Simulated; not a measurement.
A generator proposed this cell of HfS2.

This is a two-dimensional sheet: the third axis spans vacuum and isn't periodic.

```
CELL_PARAMETERS angstrom
3.76623 0.00000 0.00000
-1.88311 3.26165 0.00000
0.00000 0.00000 17.00000
ATOMIC_POSITIONS crystal
Hf 0.00000 0.00000 0.50000
S 0.33333 0.66667 0.58250
S 0.66667 0.33333 0.41750
```

Level of theory: DFT PBE, scalar-relativistic, plane waves, PAW. Cutoff 420 eV; k points 6×6×1 on the computed 3-atom cell (Γ-centred); Gaussian smearing, width 0.10 eV; no spin polarisation.

Energies over the elements count from the elements' standard structures at the same level, with no fitted energy shifts.

Q: How far from equilibrium is it?

A: The largest force is 0.11 eV/Å, and the energy is −1.55 eV/atom against the elements. The shortest distance is 2.59 Å.

Q: Is it a good guess?

A: A good one: relaxing gains under 0.03 eV/atom in 9 ionic steps and ends at −1.575 eV/atom on the finer mesh. The symmetry stays p-3m1 (No. 72). The area per atom shrinks by 6.0 %, from 4.1 to 3.8 Å². The shortest distance goes from 2.59 Å (Hf–S) to 2.56 Å (Hf–S). In-plane cell: a = 3.652 Å, b = 3.652 Å, γ = 120.0°, thickness 2.89 Å between the outermost nuclei. Hf at height 1.45 Å has 6 S at 2.56 Å; S at height 2.89 Å has 3 Hf at 2.56 Å.

The last run used a 12×12×1 mesh for its 3-atom cell and Gaussian smearing of 0.02 eV. Spin–orbit coupling, which can matter for Hf, is left out. The reference form of S is held partly by dispersion forces, which this level lacks. The relaxation can't lower the symmetry of the start, and the grade says only how near the guess is to its own end. Symmetry constrained the relaxation, so the result can be a saddle point.

Wall-clock times with 3 atoms in the input, where recorded: PBE single point, 3.3 s; PBE cell relaxation (2 runs), 19 to 36 s each. They ran on one thread of Arm Neoverse V2. Launch command: `dft run input.yaml --threads 1 --pin off --max-ram 2560MiB --backend cpu --events-out ev --progress --plain --runs-dir out`. Each time covers all that its run computed. The hosts were shared, and the program was a development build.
